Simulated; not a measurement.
All numbers below come from DFT PBE, scalar-relativistic, plane waves, PAW. Cutoff 420 eV, Γ-centred meshes of about 0.25 Å⁻¹ or finer for metals and 0.3 Å⁻¹ for insulators (2π included), Gaussian smearing. No spin polarisation.

These are static total energies at zero pressure.

Two forms of Ge3Br4 were relaxed alike.

A.

```xyz
14
Lattice="-6.4994 6.4994 3.6797 6.4994 -6.4994 3.6797 6.4994 6.4994 -3.6797" Properties=species:S:1:pos:R:3 pbc="T T T"
Ge    1.2269    7.7264    0.0000
Ge    1.2269    5.2725    3.6797
Ge    5.2725   -1.2269    3.6797
Ge    6.4994    0.0000    1.8399
Ge    5.2725    1.2269    0.0000
Ge    0.0000    6.4994    1.8399
Br    3.5268    7.3697    0.0000
Br    0.8702   10.0262    0.0000
Br    0.8702    2.9726    3.6797
Br    3.5268    5.6292    3.6797
Br    2.9726   -0.8702    3.6797
Br    5.6292   -3.5268    3.6797
Br    2.9726    0.8702    0.0000
Br    5.6292    3.5268    0.0000
```

B.

```xyz
7
Lattice="4.1755 0.0000 0.0000 -2.0878 3.6161 0.0000 0.0000 0.0000 16.0831" Properties=species:S:1:pos:R:3 pbc="T T T"
Ge    2.0878    1.2054   15.7290
Ge    0.0000    2.4107    0.3540
Ge    0.0000    0.0000    8.0415
Br    2.0878    1.2054   13.3878
Br    0.0000    2.4107    2.6953
Br    0.0000    2.4107    9.5948
Br    2.0878    1.2054    6.4882
```

**Question.** Which would you expect to be lower, and how large is the difference?

**Answer.** B is lower, by 69 meV/atom. A has space group I4/mcm (No. 140), 44.4 Å³/atom and a gap of 0.62 eV on its mesh; B has space group P-3m1 (No. 164), 34.7 Å³/atom and no gap. Counting Br atoms around Ge (those within 1.25 times the shortest such distance or 1.15 times the sum of covalent radii; the shortest distance is added where it is long for a bond; a slash parts the counts of unlike sites), A has Ge 2/8 from 4.1 Å and B has Ge 1/6 from 2.9 Å. A holds Ge–Ge chains (shortest 2.53 Å); B holds Ge–Ge nets (shortest 2.51 Å). In A, around Ge on a site of symmetry m2m lie 2 Br at 2.33 Å and 2 Ge at 2.53 Å; Ge on a site of symmetry -42m has 4 Ge at 2.53 Å; Br has 1 Ge at 2.33 Å. In B, Ge on a site of symmetry 3m is surrounded by 1 Br at 2.34 Å and 3 Ge at 2.51 Å; around Ge on a site of symmetry -3m lie 6 Br at 2.87 Å; Br on its first site has 1 Ge at 2.34 Å; 1 more site not described. Both come from trial cells of a structure search.

Weakly bound directions are ill-defined at this level, which has no dispersion term (I4/mcm, P-3m1), and this can change margins and order among such cells. Kohn–Sham gaps at this level usually fall short of measured ones. The zero gap of P-3m1 may come from the functional, which often closes small gaps, or the cell may be a true semimetal. B has imaginary phonons (to 56i cm⁻¹ on its k mesh, which matters in a metal), so it may be a saddle point. A kick in its own cell came back all the same. Other cells relaxed within their symmetry can be saddle points.

Wall time of the runs, where recorded: PBE cell relaxation (2 runs, 7 to 14 atoms), 2.8 to 5.5 min each on one thread; PBE phonon run, 21 min on 3 threads. They ran on Intel Xeon at 2.5 GHz (Skylake/Cascade Lake). Launch command of the longest: `dft run input.yaml --threads 3 --pin off --max-ram 7680MiB --backend cpu --events-out ev --progress --plain --runs-dir out`. The times give a sense of scale, and aren't a controlled comparison. The hosts were shared with other jobs. The program was a development build.
